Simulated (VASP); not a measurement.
The system is TlI.

```
Tl I
1.0
     4.24414    0.00000    0.00000
     0.00000    4.24414    0.00000
     0.00000    0.00000    4.24414
Tl I
1 1
Direct
  0.00000 0.00000 0.00000
  0.50000 0.50000 0.50000
```

The cell was built by a generator and needn't be a form met in nature.

Base run:

```yaml
Program: VASP 6.6.1
Functional: PBE-based global hybrid
Potentials_or_basis: VASP PAW PBE potentials, release 64 (Tl_d, I)
Cutoff: 520 eV
k_mesh: 4 × 4 × 4
Occupations: gaussian, width 0.01 eV
Spin: no spin polarisation
```

Its results: band gap on the k mesh 5.65 eV, indirect (least direct gap 5.98 eV); pressure -0.4 GPa.

Question: The run is repeated on the same cell with these changes: functional from PBE-based global hybrid to HSE06. What comes out?

Answer: Band gap on the k mesh 2.43 eV, indirect (least direct gap 2.68 eV); pressure 0.4 GPa.

Caveats: the PAW data sets were made with another functional, which shifts forces and pressure a little; spin-orbit coupling is left out, which as a rule narrows the gap of such compounds by several tenths of an eV.

A k mesh can miss the band edges.

Run times: of two timed runs behind this (inputs of 2 atoms), the shorter took 7.8 min of wall time and the longer 10 min, on one MPI rank of Intel Xeon Platinum 8488C (Sapphire Rapids). Of these: HSE06 single point, 7.8 min. Launch command: `mpirun -np 1 vasp_std > vasp.out`. The hosts were shared, so the times are rough.
